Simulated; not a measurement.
Calculated with an electronic-structure code: EuS, relaxation

Run with:

```bash
dft run input.yaml --threads 2 --pin off --max-ram 4096MiB --backend cpu --events-out ev --progress --plain --runs-dir out
```

Input:

```yaml
crystal:
  lattice:
    - [5.95853609, 2.97926804, 2.97926804]
    - [2.97926804, 5.95853609, 2.97926804]
    - [2.97926804, 2.97926804, 5.95853609]
  atoms:
    - { symbol: Eu, position: [0.0, 0.0, 0.0], spin: 7.0 }
    - { symbol: Eu, position: [0.5, 0.5, 0.5], spin: 7.0 }
    - { symbol: S, position: [0.25, 0.25, 0.25] }
    - { symbol: S, position: [0.75, 0.75, 0.75] }
kpoints:
  mp_grid: { grid: [6, 6, 6], shift: [0, 0, 0] }
magnetization:
  spin_polarized: true
scf:
  occupations: { method: fermi_dirac, width: 0.087 }
  lower_state_search: "off"
hamiltonian:
  pseudopotentials: { kind: paw }
  xc: pbesol
  hubbard:
    projectors: all-electron-ortho-atomic
    sites: [{ species: Eu, l: f, u_eff: 2.7 }]
basis:
  ecutwfc: 420
  fft_grid_basis: typed
relax:
  max_steps: 80
  cell: { p_target: 20.0 }
output:
  forces: true
  stress: true
  eigenvalues: true
  bader: true
  populations: true
  elf: true
  write_potential: true
  volumetric_format: npy
  dos:
    e_range: [-12, 8]
    de: 0.05
    projected: { site_lists: { Eu: [Eu], S: [S] } }
checkpoint:
  read: saved_state
```

Origin of the cell: a known structure type with other elements, at an estimated volume, so it need not be a known compound.

The saved state is a converged single point of the same cell, with its larger moments on Eu1 up, Eu2 up.

Steps («new basis» is an SCF on plane waves selected anew at the same cell):

```tsv
step	ΔH (meV/atom)	max force component (eV/Å)	P (GPa)	volume (Å³)	SCF iterations	step was
1	0.0	0.000	-3.58	105.78	8	accepted
2	-461.2	0.000	4.68	91.05	11	accepted
3	-635.0	0.000	20.81	77.76	10	accepted
4	-635.2	0.000	19.81	78.34	5	accepted
5	-635.2	0.000	20.00	78.23	5	accepted
6	-633.4	0.000	19.89	78.23	7	new basis
7	-633.5	0.000	20.00	78.17	5	accepted
8	-633.5	0.000	20.00	78.17	4	new basis
```

Step 1, with forces in eV/Å:

```xyz
4
Lattice="5.959 2.979 2.979 2.979 5.959 2.979 2.979 2.979 5.959" Properties=species:S:1:pos:R:3:forces:R:3 pbc="T T T" step=1
Eu    0.000    0.000    0.000    0.000    0.000    0.000
Eu    5.959    5.959    5.959    0.000    0.000    0.000
S     2.979    2.979    2.979    0.000    0.000    0.000
S     8.938    8.938    8.938    0.000    0.000    0.000
```

Step 2, with forces in eV/Å:

```xyz
4
Lattice="5.668 2.834 2.834 2.834 5.668 2.834 2.834 2.834 5.668" Properties=species:S:1:pos:R:3:forces:R:3 pbc="T T T" step=2
Eu    0.000    0.000    0.000    0.000    0.000    0.000
Eu    5.668    5.668    5.668    0.000    0.000    0.000
S     2.834    2.834    2.834    0.000    0.000    0.000
S     8.502    8.502    8.502    0.000    0.000    0.000
```

Step 3, with forces in eV/Å:

```xyz
4
Lattice="5.377 2.688 2.688 2.688 5.377 2.688 2.688 2.688 5.377" Properties=species:S:1:pos:R:3:forces:R:3 pbc="T T T" step=3
Eu    0.000    0.000    0.000    0.000    0.000    0.000
Eu    5.377    5.377    5.377    0.000    0.000    0.000
S     2.688    2.688    2.688    0.000    0.000    0.000
S     8.065    8.065    8.065    0.000    0.000    0.000
```

Step 4, with forces in eV/Å:

```xyz
4
Lattice="5.390 2.694 2.694 2.694 5.390 2.694 2.694 2.694 5.390" Properties=species:S:1:pos:R:3:forces:R:3 pbc="T T T" step=4
Eu    0.000    0.000    0.000    0.000    0.000    0.000
Eu    5.389    5.389    5.389    0.000    0.000    0.000
S     2.694    2.694    2.694    0.000    0.000    0.000
S     8.083    8.083    8.083    0.000    0.000    0.000
```

Step 6, with forces in eV/Å:

```xyz
4
Lattice="5.387 2.693 2.693 2.693 5.387 2.693 2.693 2.693 5.387" Properties=species:S:1:pos:R:3:forces:R:3 pbc="T T T" step=6
Eu    0.000    0.000    0.000    0.000    0.000    0.000
Eu    5.386    5.386    5.386    0.000    0.000    0.000
S     2.693    2.693    2.693    0.000    0.000    0.000
S     8.079    8.079    8.079    0.000    0.000    0.000
```

Step 8, with forces in eV/Å:

```xyz
4
Lattice="5.386 2.692 2.692 2.692 5.386 2.692 2.692 2.692 5.386" Properties=species:S:1:pos:R:3:forces:R:3 pbc="T T T" step=8
Eu    0.000    0.000    0.000    0.000    0.000    0.000
Eu    5.385    5.385    5.385    0.000    0.000    0.000
S     2.692    2.692    2.692    0.000    0.000    0.000
S     8.077    8.077    8.077    0.000    0.000    0.000
```

```
Enthalpy lowered by                                     : 633.5 meV/atom
Volume change                                           : -26.10 %
Final pressure                                          : 20.00 GPa
Relaxation steps listed                                 : 8
Gap on the mesh                                         : none (metal)
Site moments at the end (small spheres, which read low) : Eu1 +6.6, Eu2 +6.6 μB
Total moment                                            : 13.81 μB
```

Caveats: no spin-orbit coupling, though heavy elements are present; the k mesh is coarse if the cell is a metal; the magnetic state was chosen at the start cell and may not be the lowest after relaxing; the relaxation held the start's symmetry, so the end may be a saddle point.

It ran for 99 s of wall time on 2 CPU thread(s) of a shared host, from a saved density.
